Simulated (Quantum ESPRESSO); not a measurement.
# Near-edge structure at the N K edge of BN (P6_3/mmc)

Aim: the near-edge shape at the N K edge of BN (P6_3/mmc), and what the core hole does to it.

Program: Quantum ESPRESSO 7.5. Level of theory: X-ray absorption near-edge structure, plane-wave PAW LDA, one-electron final states by a Lanczos continued fraction. Results are calculated unless marked as measured.

The database entry behind the starting cell differs from later determinations by our own check (about 0.3 % short, minor phase), so it need not match the best structure at ambient conditions.

## Step 1: The structure

The structure is hexagonal, space group P6_3/mmc (No. 194). The conventional cell has a = 2.498 Å, b = 2.498 Å, c = 6.636 Å, α = 90.00°, β = 90.00°, γ = 120.00°. N has 3 B at 1.44 Å nearest. Nearest to B lie 3 N at 1.44 Å. Farther neighbours and most contacts between anions are not listed.

## Step 2: The field without a hole

A plain self-consistent run shows whether there is a gap, which decides the set-up of the core-hole run.

scf.in reads:

```
&control
   calculation='scf', prefix='x', pseudo_dir='../pp', outdir='tmp', tprnfor=.true.
/
&system
   ibrav=0, nat=4, ntyp=3, nbnd=12
   ecutwfc=46, ecutrho=370
   occupations='smearing', smearing='mv', degauss=0.015
/
&electrons
   conv_thr=4.0e-08, electron_maxstep=120
   mixing_beta=0.5
/
ATOMIC_SPECIES
Na 1.0 N.lda-n-kjpaw.UPF
N 1.0 N.lda-n-kjpaw.UPF
B 1.0 B.lda-n-kjpaw.UPF
CELL_PARAMETERS angstrom
  2.49824000 0.00000000 0.00000000
  -1.24912000 2.16353930 0.00000000
  0.00000000 0.00000000 6.63570000
ATOMIC_POSITIONS crystal
Na   0.66666667 0.33333333 0.25000000
N    0.33333333 0.66666667 0.75000000
B    0.66666667 0.33333333 0.75000000
B    0.33333333 0.66666667 0.25000000
K_POINTS automatic
12 12 4 0 0 0
```

N.lda-n-kjpaw.ld1.in reads:

```
&input
   title='N', zed=7., rel=1, iswitch=3, dft='PZ',
   config='[He] 2s2 2p3'
/
&inputp
   file_pseudopw='N.lda-n-kjpaw.UPF', author='',
   lpaw=.true.,
   pseudotype=3,
   lloc=-1,
   rcloc=1.2,
   which_augfun='PSQ',
   rmatch_augfun_nc=.true.,
   nlcc=.true.,
   new_core_ps=.true.,
   rcore=0.7,
   tm=.true.,
   lgipaw_reconstruction=.true., use_paw_as_gipaw=.true.
/
4
2S  1  0  2.00  0.00  1.00  1.30  0.0
2S  1  0  0.00  2.00  1.00  1.30  0.0
2P  2  1  3.00  0.00  0.90  1.35  0.0
2P  2  1  0.00  0.05  0.90  1.35  0.0
```

B.lda-n-kjpaw.ld1.in reads:

```
&input
   title='B', zed=5., rel=1, iswitch=3, dft='PZ',
   config='[He] 2s2 2p1'
/
&inputp
   file_pseudopw='B.lda-n-kjpaw.UPF', author='',
   lpaw=.true.,
   pseudotype=3,
   lloc=-1,
   rcloc=1.2,
   which_augfun='PSQ',
   rmatch_augfun_nc=.true.,
   nlcc=.true.,
   new_core_ps=.true.,
   rcore=0.9,
   tm=.true.,
   lgipaw_reconstruction=.true., use_paw_as_gipaw=.true.
/
4
2S  1  0  2.00  0.00  1.00  1.20  0.0
2S  1  0  0.00  3.00  1.00  1.20  0.0
2P  2  1  1.00  0.00  1.00  1.40  0.0
2P  2  1  0.00  1.50  1.00  1.40  0.0
```

Launch:

```
OMP_NUM_THREADS=1 mpirun --oversubscribe --bind-to none -np 8 pw.x -nk 8 -in scf.in > scf.out
```

The log of the run:

```text
     [... banner and references ...]
using ibrav=0 with symmetry is DISCOURAGED, use correct ibrav instead

     G-vector sticks info
     --------------------

     Using Slab Decomposition

     bravais-lattice index     =            0
     lattice parameter (alat)  =       4.7210  a.u.
     unit-cell volume          =     242.0373 (a.u.)^3
     number of atoms/cell      =            4
     number of atomic types    =            3
     number of electrons       =        16.00
     number of Kohn-Sham states=           12
     kinetic-energy cutoff     =      46.0000  Ry
     charge density cutoff     =     370.0000  Ry
     scf convergence threshold =      4.0E-08
     mixing beta               =       0.5000
     number of iterations used =            8  plain     mixing
     Exchange-correlation= SLA  PZ   NOGX NOGC
                           (   1   1   0   0   0   0   0)

     celldm(1)=   4.720989  celldm(2)=   0.000000  celldm(3)=   0.000000
     celldm(4)=   0.000000  celldm(5)=   0.000000  celldm(6)=   0.000000

     crystal axes: (cart. coord. in units of alat)
               a(1) = (   1.000000   0.000000   0.000000 )
               a(2) = (  -0.500000   0.866025   0.000000 )
               a(3) = (   0.000000   0.000000   2.656150 )

     reciprocal axes: (cart. coord. in units 2 pi/alat)
               b(1) = (  1.000000  0.577350 -0.000000 )
               b(2) = (  0.000000  1.154701  0.000000 )
               b(3) = (  0.000000 -0.000000  0.376485 )

     ../pp/N.lda-n-kjpaw.UPF
     Pseudo is Projector augmented-wave + core cor, Zval =  5.0
     Shape of augmentation charge: PSQ
     Using radial grid of 1085 points,  4 beta functions with:
                l(1) =   0
                l(2) =   0
                l(3) =   1
                l(4) =   1
     Q(r) pseudized with 0 coefficients

     ../pp/N.lda-n-kjpaw.UPF
     Pseudo is Projector augmented-wave + core cor, Zval =  5.0
     Shape of augmentation charge: PSQ
     Using radial grid of 1085 points,  4 beta functions with:
                l(1) =   0
[...]
Q(r) pseudized with 0 coefficients

     ../pp/B.lda-n-kjpaw.UPF
     Pseudo is Projector augmented-wave + core cor, Zval =  3.0
     Shape of augmentation charge: PSQ
     Using radial grid of 1059 points,  4 beta functions with:
[...]
l(2) =   0
                l(3) =   1
                l(4) =   1
     Q(r) pseudized with 0 coefficients

     atomic species   valence    mass     pseudopotential
     Na                5.00     1.00000     N ( 1.00)
     N                 5.00     1.00000     N ( 1.00)
     B                 3.00     1.00000     B ( 1.00)

     12 Sym. Ops. (no inversion) found ( 6 have fractional translation)

   Cartesian axes

     site n.     atom                  positions (alat units)
         1        Na     tau(   1) = (   0.5000000   0.2886751   0.6640375  )
         2        N      tau(   2) = (  -0.0000000   0.5773503   1.9921124  )
         3        B      tau(   3) = (   0.5000000   0.2886751   1.9921124  )
         4        B      tau(   4) = (  -0.0000000   0.5773503   0.6640375  )

     number of k points=    57  Marzari-Vanderbilt smearing, width (Ry)=  0.0150
                       cart. coord. in units 2pi/alat
        k(    1) = (   0.0000000   0.0000000   0.0000000), wk =   0.0034722
        k(    2) = (   0.0000000   0.0000000   0.0941212), wk =   0.0069444
        k(    3) = (   0.0000000   0.0000000  -0.1882424), wk =   0.0034722
        k(    4) = (   0.0000000   0.0962250   0.0000000), wk =   0.0208333
        k(    5) = (   0.0000000   0.0962250   0.0941212), wk =   0.0416667
[...]
k(   55) = (   0.3333333   0.5773503   0.0000000), wk =   0.0069444
        k(   56) = (   0.3333333   0.5773503   0.0941212), wk =   0.0138889
        k(   57) = (   0.3333333   0.5773503  -0.1882424), wk =   0.0069444
[...]
estimated scf accuracy    <       0.00014011 Ry

     iteration #  6     ecut=    46.00 Ry     beta= 0.50
     Davidson diagonalization with overlap
     ethr =  8.76E-07,  avg # of iterations =  2.3

     negative rho (up, down):  2.155E-03 0.000E+00

     total energy              =     -77.20603496 Ry
     estimated scf accuracy    <       0.00000161 Ry

     iteration #  7     ecut=    46.00 Ry     beta= 0.50
     Davidson diagonalization with overlap
     ethr =  1.00E-08,  avg # of iterations =  3.2

     negative rho (up, down):  2.174E-03 0.000E+00

     total energy              =     -77.20603605 Ry
     estimated scf accuracy    <       0.00000120 Ry

     iteration #  8     ecut=    46.00 Ry     beta= 0.50
     Davidson diagonalization with overlap
     ethr =  7.47E-09,  avg # of iterations =  2.0

     negative rho (up, down):  2.174E-03 0.000E+00

     End of self-consistent calculation

          k = 0.0000 0.0000 0.0000 (  1263 PWs)   bands (ev):

   -13.1576 -12.8416  -1.8883   0.3283   3.1687   3.1687   3.2062   3.2062
     9.4382  14.5394  16.0607  16.0626

          k = 0.0000 0.0000 0.0941 (  1269 PWs)   bands (ev):

   -13.1140 -12.8907  -1.6197  -0.0765   3.1742   3.1742   3.2007   3.2007
    10.1585  13.6738  16.0793  16.0803

          k = 0.0000 0.0000-0.1882 (  1264 PWs)   bands (ev):

   -13.0051 -13.0051  -0.9114  -0.9114   3.1874   3.1874   3.1874   3.1874
    11.8611  11.8611  16.1237  16.1237

          k = 0.0000 0.0962 0.0000 (  1261 PWs)   bands (ev):

   -13.0207 -12.7097  -1.6989   0.4980   2.6171   2.6500   2.9034   2.9453
     9.6825  14.4630  15.9108  16.1069

          k = 0.0000 0.0962 0.0941 (  1254 PWs)   bands (ev):

   -12.9778 -12.7580  -1.4328   0.0963   2.6236   2.6485   2.9094   2.9391
    10.3848  13.7228  15.9550  16.0896

          k = 0.0000 0.0962-0.1882 (  1254 PWs)   bands (ev):

[...]
k = 0.0000 0.1925 0.0000 (  1267 PWs)   bands (ev):

[...]
k = 0.0000 0.1925-0.1882 (  1252 PWs)   bands (ev):

[...]
k = 0.0000 0.2887-0.1882 (  1266 PWs)   bands (ev):

[...]
k = 0.0000 0.3849-0.1882 (  1272 PWs)   bands (ev):

[...]
k = 0.0000-0.5774 0.0000 (  1282 PWs)   bands (ev):

[...]
k = 0.0000-0.5774 0.0941 (  1280 PWs)   bands (ev):

[...]
k = 0.0000-0.5774-0.1882 (  1280 PWs)   bands (ev):

[...]
k = 0.2500 0.4330-0.1882 (  1280 PWs)   bands (ev):

[...]
k = 0.2500 0.5292 0.0941 (  1280 PWs)   bands (ev):

[...]
k = 0.2500 0.5292-0.1882 (  1282 PWs)   bands (ev):

[...]
k = 0.3333 0.5774 0.0000 (  1281 PWs)   bands (ev):

    -9.2580  -9.2580  -3.5959  -3.4277  -2.5733  -2.5733   4.3983   4.3983
     9.2384   9.2384  14.9106  17.5577

          k = 0.3333 0.5774 0.0941 (  1281 PWs)   bands (ev):

    -9.2578  -9.2578  -3.5718  -3.4529  -2.5772  -2.5772   4.4417   4.4417
     9.1223   9.1223  15.2335  17.8931

          k = 0.3333 0.5774-0.1882 (  1266 PWs)   bands (ev):

    -9.2576  -9.2576  -3.5130  -3.5130  -2.5811  -2.5811   4.4863   4.4864
     9.0079   9.0079  16.1419  16.1419

     the Fermi energy is     6.7593 ev

!    total energy              =     -77.20603620 Ry
     total all-electron energy =      -316.442527 Ry
     estimated scf accuracy    <       0.00000002 Ry
     smearing contrib. (-TS)   =      -0.00000000 Ry
     internal energy E=F+TS    =     -77.20603620 Ry

     The total energy is F=E-TS. E is the sum of the following terms:
     one-electron contribution =     -15.31738759 Ry
     hartree contribution      =      16.37345814 Ry
     xc contribution           =     -17.56049152 Ry
     ewald contribution        =     -36.74426615 Ry
     one-center paw contrib.   =     -23.95734908 Ry

     convergence has been achieved in   8 iterations

     negative rho (up, down):  2.174E-03 0.000E+00

     Forces acting on atoms (cartesian axes, Ry/au):

     atom    1 type  1   force =     0.00000000    0.00000000    0.00000000
     atom    2 type  2   force =    -0.00000000   -0.00000000    0.00000000
     atom    3 type  3   force =     0.00000000    0.00000000    0.00000000
     atom    4 type  3   force =     0.00000000    0.00000000    0.00000000

     Total force =     0.000000     Total SCF correction =     0.000000

     XML data file, charge density, pseudopotentials, collected wavefunctions

=------------------------------------------------------------------------------=
   JOB DONE.
=------------------------------------------------------------------------------=
```

Elapsed: 3.8 s, on 8 MPI ranks of Intel Xeon Platinum 8488C (Sapphire Rapids), shared host; peak memory 0.07 GiB; 29 s of CPU time.

Absorbing atoms carry a label of their own (element plus a letter or digit), as the spectrum program needs them as separate species.

The mesh shows a gap of 4.10 eV, so the hole is first treated in a charged cell, without the excited electron.

## Step 3: Spectrum without a core hole, N atom 1

Without a hole the spectrum is the empty density of states of the right symmetry on the absorber, weighted by matrix elements. It needs only the small cell and serves as the baseline.

The absorber has 3 B at 1.44 Å (trigonal planar, site symmetry -6m2).

xspectra.in reads:

```
&input_xspectra
   calculation='xanes_dipole', edge='K'
   prefix='x', outdir='tmp', xiabs=1, xe0=6.5366
   xonly_plot=.false., x_save_file='xanes.sav'
   xniter=3000, xcheck_conv=20, xerror=0.005
   xcoordcrys=.false., xepsilon(1)=1, xepsilon(2)=0, xepsilon(3)=0
/
&plot
   xnepoint=413, xemin=-10, xemax=45, terminator=.true., cut_occ_states=.true.
   xgamma=0.4
/
&pseudos
   filecore='../N.wfc'
/
&cut_occ
   cut_desmooth=0.1, cut_stepl=0.05, cut_stepu=0.05, cut_ierror=1e-5
/
10 10 4 0 0 0
```

Launch:

```
OMP_NUM_THREADS=1 mpirun --oversubscribe --bind-to none -np 8 xspectra.x -nk 8 -in xspectra.in > xspectra.out
```

The log of the run:

```text
     [... banner and references ...]
Reading input_file

     calculation: xanes_dipole

     xepsilon  [cartesian coordinates]:   1.000000   0.000000   0.000000

     xonly_plot: FALSE
        => complete calculation: Lanczos + spectrum plot

     filecore (core-wavefunction file): ../N.wfc

     main plot parameters:
        cut_occ_states: TRUE
        gamma_mode:  constant
        -> using xgamma [eV]:  0.40
        xemin [eV]: -10.00
        xemax [eV]:  45.00
        xnepoint:  413
        xe0 [eV]:   6.536600 (energy zero read in input file)

[...]
Results of STEP 1 successfully written in x_save_file
     x_save_file name:
     ->  xanes.sav
     x_save_file version:  2

     ... End STEP 1 ...

     ... Begin STEP 2 ...

     The spectrum is calculated using the following parameters:
        xe0 [eV]:    6.5366
        the occupied states are elimintate from the spectrum
        xemin [eV]: -10.00
        xemax [eV]:  45.00
        xnepoint:  413
        constant broadening parameter [eV]:    0.400
        Core level energy [eV]:  -409.9
         (from electron binding energy of neutral atoms in X-ray data booklet)

     Cross-section successfully written in xanes.dat

     ... End STEP 2 ...

                                END JOB XSpectra
```

Elapsed: 16 s, on 8 MPI ranks; peak memory 0.08 GiB.

The N K spectrum, N atom 1, no core hole (energy from the lowest empty level; intensity scaled to a mean of 1 over the first 20 eV; the points at xe0, where the cut of filled states can leave a spike, are interpolated; polarised curves are means over the symmetry-equivalent atoms):

| E (eV) | isotropic | ε ⊥ c | ε ∥ c |
| --- | --- | --- | --- |
| -2.00 | 0.03 | 0.02 | 0.07 |
| -1.25 | 0.04 | 0.02 | 0.10 |
| -0.50 | 0.07 | 0.02 | 0.17 |
| 0.25 | 0.16 | 0.03 | 0.43 |
| 1.00 | 0.39 | 0.04 | 1.09 |
| 1.75 | 0.55 | 0.06 | 1.52 |
| 2.50 | 0.65 | 0.09 | 1.78 |
| 3.25 | 0.80 | 0.12 | 2.17 |
| 4.00 | 0.78 | 0.13 | 2.08 |
| 4.75 | 0.74 | 0.18 | 1.84 |
| 5.50 | 0.63 | 0.27 | 1.37 |
| 6.25 | 0.61 | 0.47 | 0.91 |
| 7.00 | 0.78 | 0.74 | 0.87 |
| 7.75 | 1.12 | 1.24 | 0.88 |
| 8.50 | 1.52 | 1.72 | 1.13 |
| 9.25 | 1.37 | 1.65 | 0.79 |
| 10.00 | 0.83 | 1.04 | 0.41 |
| 10.75 | 0.86 | 1.13 | 0.31 |
| 11.50 | 0.78 | 1.06 | 0.23 |
| 12.25 | 0.72 | 0.98 | 0.20 |
| 13.00 | 0.95 | 1.32 | 0.23 |
| 13.75 | 1.17 | 1.49 | 0.51 |
| 14.50 | 1.28 | 1.55 | 0.73 |
| 15.25 | 1.39 | 1.81 | 0.54 |
| 16.00 | 2.06 | 2.73 | 0.73 |
| 16.75 | 1.92 | 2.60 | 0.56 |
| 17.50 | 1.55 | 1.89 | 0.86 |
| 18.25 | 1.34 | 1.36 | 1.31 |
| 19.00 | 0.99 | 0.93 | 1.11 |
| 19.75 | 0.67 | 0.64 | 0.72 |
| 20.50 | 0.60 | 0.55 | 0.69 |
| 21.25 | 0.43 | 0.43 | 0.44 |
| 22.00 | 0.51 | 0.57 | 0.40 |
| 22.75 | 0.51 | 0.64 | 0.24 |
| 23.50 | 0.66 | 0.87 | 0.23 |
| 24.25 | 0.45 | 0.52 | 0.30 |
| 25.00 | 0.54 | 0.61 | 0.39 |
| 25.75 | 0.55 | 0.62 | 0.40 |
| 26.50 | 0.53 | 0.54 | 0.50 |
| 27.25 | 0.45 | 0.35 | 0.65 |
| 28.00 | 0.45 | 0.23 | 0.89 |
| 28.75 | 0.49 | 0.24 | 0.99 |
| 29.50 | 0.52 | 0.24 | 1.10 |
| 30.25 | 0.40 | 0.21 | 0.77 |
| 31.00 | 0.51 | 0.22 | 1.09 |
| 31.75 | 0.43 | 0.26 | 0.76 |

Main maxima below 24 eV (height): 3.2 eV (0.81), 5.0 eV (0.80), 8.6 eV (1.53), 10.9 eV (0.88), 13.6 eV (1.21) and 16.3 eV (2.15). A K edge sees empty p states; at this planar three-fold site the curve for the electric vector normal to the plane peaks at 3.2 eV, where it is mainly π* that absorbs: that direction carries over 70 % of the weight there.

## Step 4: Another broadening

The final state's lifetime shortens with energy, so measured features broaden above the edge; the saved Lanczos coefficients are redrawn with a width that grows.

xspectra_plot.in reads:

```
&input_xspectra
   calculation='xanes_dipole', edge='K'
   prefix='x', outdir='tmp', xiabs=1, xe0=6.5366
   xonly_plot=.true., x_save_file='xanes.sav'
   xniter=3000, xcheck_conv=20, xerror=0.005
   xcoordcrys=.false., xepsilon(1)=1, xepsilon(2)=0, xepsilon(3)=0
/
&plot
   xnepoint=413, xemin=-10, xemax=45, terminator=.true., cut_occ_states=.true.
   gamma_mode='variable', gamma_energy(1)=4, gamma_energy(2)=25, gamma_value(1)=0.3, gamma_value(2)=2.5
/
&pseudos
   filecore='../N.wfc'
/
&cut_occ
   cut_desmooth=0.1, cut_stepl=0.05, cut_stepu=0.05, cut_ierror=1e-5
/
10 10 4 0 0 0
```

Launch:

```
OMP_NUM_THREADS=1 xspectra.x -in xspectra_plot.in > xspectra_plot.out
```

The log of the run:

```text
     [... banner and references ...]
Reading input_file
     -------------------------------------------------------------------------

     calculation: xanes_dipole

     xonly_plot: TRUE
        => only the spectrum plot

     main plot parameters:
        cut_occ_states: TRUE
        gamma_mode:  variable
        -> first, constant up to point ( 4.00, 0.30) [eV]
        -> then, linear up to point (25.00, 2.50) [eV]
        -> finally, constant up to xemax
        xemin [eV]: -10.00
        xemax [eV]:  45.00
        xnepoint:  413
[...]
xemin [eV]: -10.00
        xemax [eV]:  45.00
        xnepoint:  413
        energy-dependent broadening parameter:
         -> first, constant up to point ( 4.00, 0.30) [eV]
         -> then, linear up to point (25.00, 2.50) [eV]
         -> finally, constant up to xemax
        Core level energy [eV]:  -409.9
         (from electron binding energy of neutral atoms in X-ray data booklet)

     Cross-section successfully written in xanes.dat

     -------------------------------------------------------------------------
                                END JOB XSpectra
     -------------------------------------------------------------------------
[key lines of the parts left out:]
Fermi level [eV]:   4.4864
```

It took 7 s on 1 MPI rank; peak memory 0.06 GiB.

With a Lorentzian half width 0.3 eV up to 4 eV, rising linearly to 2.5 eV at 25 eV (counted from xe0, 2.1 eV below the zero used here), the maxima are 3.2 eV (0.87), 8.6 eV (1.30) and 16.3 eV (1.48).

## Step 5: Reference energy of the supercell

The photon energy needs a difference of total energies, so the cell and mesh of the coming hole run are first run without a hole.

scf.in reads:

```
&control
   calculation='scf', prefix='x', pseudo_dir='../pp', outdir='tmp', tprnfor=.true.
/
&system
   ibrav=0, nat=16, ntyp=2, nbnd=36
   ecutwfc=46, ecutrho=370
   occupations='fixed'
/
&electrons
   conv_thr=1.6e-07, electron_maxstep=120
   mixing_beta=0.5
/
ATOMIC_SPECIES
N 1.0 N.lda-n-kjpaw.UPF
B 1.0 B.lda-n-kjpaw.UPF
CELL_PARAMETERS angstrom
  4.99648000 0.00000000 0.00000000
  -2.49824000 4.32707861 0.00000000
  0.00000000 0.00000000 6.63570000
ATOMIC_POSITIONS crystal
N    0.33333333 0.16666667 0.25000000
N    0.33333333 0.66666667 0.25000000
N    0.83333333 0.16666667 0.25000000
N    0.83333333 0.66666667 0.25000000
N    0.16666667 0.33333333 0.75000000
N    0.16666667 0.83333333 0.75000000
N    0.66666667 0.33333333 0.75000000
N    0.66666667 0.83333333 0.75000000
B    0.33333333 0.16666667 0.75000000
B    0.33333333 0.66666667 0.75000000
B    0.83333333 0.16666667 0.75000000
B    0.83333333 0.66666667 0.75000000
B    0.16666667 0.33333333 0.25000000
B    0.16666667 0.83333333 0.25000000
B    0.66666667 0.33333333 0.25000000
B    0.66666667 0.83333333 0.25000000
K_POINTS automatic
4 4 3 0 0 0
```

Launch:

```
OMP_NUM_THREADS=1 mpirun --oversubscribe --bind-to none -np 8 pw.x -nk 8 -in scf.in > scf.out
```

The log of the run:

```text
     [... banner and references ...]
[banner, memory and clock lines left out]
Found identity + (  0.0000 -0.5000  0.0000) symmetry
     This is a supercell, fractional translations are disabled
     using ibrav=0 with symmetry is DISCOURAGED, use correct ibrav instead

     G-vector sticks info

     bravais-lattice index     =            0
     lattice parameter (alat)  =       9.4420  a.u.
     unit-cell volume          =     968.1492 (a.u.)^3
     number of atoms/cell      =           16
[...]
atom    2 type  1   force =     0.00000000   -0.00000000   -0.00000005
     atom    3 type  1   force =     0.00000084   -0.00000049   -0.00000004
[...]
atom   15 type  2   force =     0.00000000    0.00000000   -0.00000006
     atom   16 type  2   force =     0.00000096    0.00000055   -0.00000004

     Total force =     0.000004     Total SCF correction =     0.000019
     SCF correction compared to forces is large: reduce conv_thr to get better values

     XML data file, charge density, pseudopotentials, collected wavefunctions
[key lines of the parts left out:]
!    total energy              =    -308.82411156 Ry
convergence has been achieved in  10 iterations
```

The job ended after 8.9 s (8 MPI ranks; peak memory 0.13 GiB).

Reference energy: -17221.679 eV with the cores included.

[end of part 1 of 4]

[Banner, clock and machine lines of the logs are left out without a mark of their own.]

[Logs are printed without paths, hosts, clocks, repeated set-up lines and the standing remarks that a program may print on its own settings, such as how far it seeks lower states.]

[Hosts, paths, dates, database ids (printed as entryN), source tags and the programs' standing remarks are cut or masked in the printed files.]

[Lists of maxima count a maximum above −3 eV only where it reaches 4 % of the highest in the window and stands out from its surroundings by 2 % of it (1.5 % where it reaches 55 %); shoulders and weaker maxima are passed over, and of the rest the first, up to two pre-edge ones and the few strongest are named.]
